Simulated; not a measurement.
Computed with an electronic-structure code, DFT PBE, scalar-relativistic, plane waves, PAW. Settings: cutoff 420 eV, Γ-centred meshes spaced at most about 0.3 Å⁻¹ (2π included), Gaussian smearing. No spin polarisation.

All energies are static (0 K, no zero-point motion).

Problem. Which of these relaxed structures of Ga₂GeO₅ is the lowest in energy?
A.

```cif
data_structure
_symmetry_space_group_name_H-M 'Pmc2_1'
_symmetry_Int_Tables_number 26
_cell_length_a 3.0612
_cell_length_b 8.2152
_cell_length_c 7.9597
_cell_angle_alpha 90.000
_cell_angle_beta 90.000
_cell_angle_gamma 90.000
_cell_volume 200.17
loop_
_atom_site_label
_atom_site_type_symbol
_atom_site_symmetry_multiplicity
_atom_site_Wyckoff_symbol
_atom_site_fract_x
_atom_site_fract_y
_atom_site_fract_z
_atom_site_occupancy
Ga1 Ga 2 b 0.50000 0.58420 0.34555 1
Ga2 Ga 2 a 0.00000 0.74292 0.99797 1
Ge1 Ge 2 b 0.50000 0.89544 0.64770 1
O1 O 2 b 0.50000 0.73050 0.51855 1
O2 O 2 b 0.50000 0.68857 0.13843 1
O3 O 2 b 0.50000 0.84132 0.86416 1
O4 O 2 a 0.00000 0.01477 0.62348 1
O5 O 2 a 0.00000 0.45788 0.36416 1
```

B.

```cif
data_structure
_symmetry_space_group_name_H-M 'P2/m'
_symmetry_Int_Tables_number 10
_cell_length_a 7.9907
_cell_length_b 3.0683
_cell_length_c 8.1997
_cell_angle_alpha 90.000
_cell_angle_beta 92.450
_cell_angle_gamma 90.000
_cell_volume 200.86
loop_
_atom_site_label
_atom_site_type_symbol
_atom_site_symmetry_multiplicity
_atom_site_Wyckoff_symbol
_atom_site_fract_x
_atom_site_fract_y
_atom_site_fract_z
_atom_site_occupancy
Ga1 Ga 1 g 0.50000 0.00000 0.50000 1
Ga2 Ga 2 n 0.35885 0.50000 0.16114 1
Ga3 Ga 1 a 0.00000 0.00000 0.00000 1
Ge1 Ge 2 n 0.15729 0.50000 0.65352 1
O1 O 1 f 0.00000 0.50000 0.50000 1
O2 O 2 n 0.64141 0.50000 0.42028 1
O3 O 2 m 0.86678 0.00000 0.23191 1
O4 O 1 e 0.50000 0.50000 0.00000 1
O5 O 2 n 0.86660 0.50000 0.91917 1
O6 O 2 m 0.62698 0.00000 0.70584 1
```

Solution. A. The other, B, lies 46 meV/atom higher. Forms: A Pmc2_1; B P2/m. Counting O atoms around Ga and Ge (those within 1.25 times the shortest such distance or 1.15 times the sum of covalent radii; a plus sign parts nearer from farther groups; a slash parts the counts of unlike sites): A has Ga 4/5+1, Ge 4; B has Ga 4/4+2/6, Ge 4. Both come from invented guesses.

Cells relaxed within their symmetry can be saddle points. Some candidate types were left out of the draw beforehand, so a known form may be missing.
